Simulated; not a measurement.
PbI₂ as a single layer and stacked, in a PAW code: the sheet was relaxed with r2SCAN, the bulk with r2SCAN+rVV10. No spin polarisation and no zero-point or thermal terms; whether a cell exists isn't addressed.

1T monolayer:
```
Pb I
1.0
     4.62578    0.00000    0.00000
    -2.31289    4.00604    0.00000
     0.00000    0.00000   30.76490
Pb I
1 2
Direct
  0.00000 0.00000 0.29254
  0.33333 0.66667 0.35308
  0.66667 0.33333 0.23201
```
Periodic in the plane only; c spans the vacuum.

CdI2 type:
```
Pb I
1.0
     4.56408    0.00000    0.00000
    -2.28204    3.95261    0.00000
     0.00000    0.00000    7.04751
Pb I
1 2
Direct
  0.00000 0.00000 0.00000
  0.33333 0.66667 0.26671
  0.66667 0.33333 0.73329
```

Bulk gaps (eV; d direct, i indirect): CdI2 type: r2SCAN 2.63 d (A), HSE06 2.93 d (A), PBE0 3.57 d (A).

Question: What happens to the gap in the single layer?

Answer: r2SCAN 2.94 i (K–Γ (0.64) → Γ), HSE06 3.26 i (K–Γ (0.64) → Γ), PBE0 3.92 i (K–Γ (0.64) → Γ) eV. With r2SCAN that is +0.31 eV against CdI2 type. With HSE06 that is +0.33 eV against CdI2 type. With PBE0 that is +0.35 eV against CdI2 type.

Question: How does the in-plane lattice length compare?

Answer: 4.626 Å in the sheet, 4.564 Å in CdI2 type (the functionals differ).

Spin-orbit coupling is left out; in compounds of Pb, Bi, Tl or Hg it can lower a gap by up to about 1 eV, split its edges or invert the bands.

Where an edge lies off the special points, it is a point of the mesh or the k point where a search put PBE's edge or least direct gap, reused for the other functionals, whose own edges may lie a little apart.

Timing: 12 timed runs behind this (inputs of 3 atoms) took 5.9 s to 4.3 min of wall time each (median 14 s), on 2 threads of AMD EPYC 7R13 (Zen 3) or Arm Neoverse V1, plus one NVIDIA H100 GPU for 4 of the runs. For example: PBE band structure (2 runs), 5.9 to 7.1 s each on 2 threads; HSE06 single point (2 runs), 81 s to 4.3 min each on 2 threads, plus one NVIDIA H100 GPU for one of the runs. The times give a sense of scale, and aren't a controlled comparison. The hosts were shared, and the program was a development build.
